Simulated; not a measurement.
Below is a relaxed structure of In2GaN3. The cell was found from a structure generator's guess, not taken from experiment.

Theory: DFT PBE, scalar-relativistic, plane waves, PAW. Cutoff 420 eV, Γ-centred mesh, Gaussian smearing, no spin polarisation.

```
In Ga N
1.0
     3.45920    0.00000    0.00000
    -1.72960    2.99576    0.00000
     0.00000    0.00000   16.93362
In Ga N
4 2 6
Direct
  0.66667 0.33333 0.50481
  0.66667 0.33333 0.82963
  0.33333 0.66667 0.00481
  0.33333 0.66667 0.32963
  0.66667 0.33333 0.16876
  0.33333 0.66667 0.66876
  0.66667 0.33333 0.28393
  0.66667 0.33333 0.63479
  0.66667 0.33333 0.95808
  0.33333 0.66667 0.13479
  0.33333 0.66667 0.45808
  0.33333 0.66667 0.78393
```

The zero of energy is the elements' standard structures at the same level (N₂ as a molecule); no fitted shifts are applied.

Q: What space group does it have?

A: P6_3mc (No. 186), with In and Ga ordered on wurtzite sites. Conventional cell: a = 3.459 Å, c = 16.934 Å. Around In on its first site lie 4 N at 2.15–2.20 Å; around In on its second site lie 4 N at 2.14–2.18 Å; Ga is surrounded by 1 N at 1.95 Å and 3 N at 2.08 Å; N on its first site has 1 Ga at 1.95 Å and 3 In at 2.14 Å; 2 more sites not described.

Q: What is its formation energy per atom?

A: 0.00 eV/atom. The formation energy is too near zero to say whether this cell lies below the elements.

Q: Is it a metal?

A: There is no gap on the 12×12×4 mesh, but valence and conduction bands meet within 0.015 eV, so at this level it has a zero gap rather than a metal's Fermi surface.

The last run used a 12×12×4 mesh (in the run's order of axes) for its 12-atom cell and Gaussian smearing of 0.10 eV. The zero gap may come from the functional, which often closes small gaps. A structure relaxed within its symmetry needn't be a true minimum. Another cell of In2GaN3 relaxed alike, in I-4m2, lies 15 meV/atom lower, so this cell isn't the stable form at this level.

Wall time of the runs, where recorded: PBE single point (3 runs, 12 atoms), 6.8 to 28 s each; PBE cell relaxation (3 runs, 6 to 12 atoms), 50 s to 4.3 min each. They ran on one thread of Arm Neoverse V2. Launch command: `dft run input.yaml --threads 1 --pin off --max-ram 2560MiB --backend cpu --events-out ev --progress --plain --runs-dir out`. Each time covers all that its run computed. The hosts were shared, so the times are rough. The program was a development build.
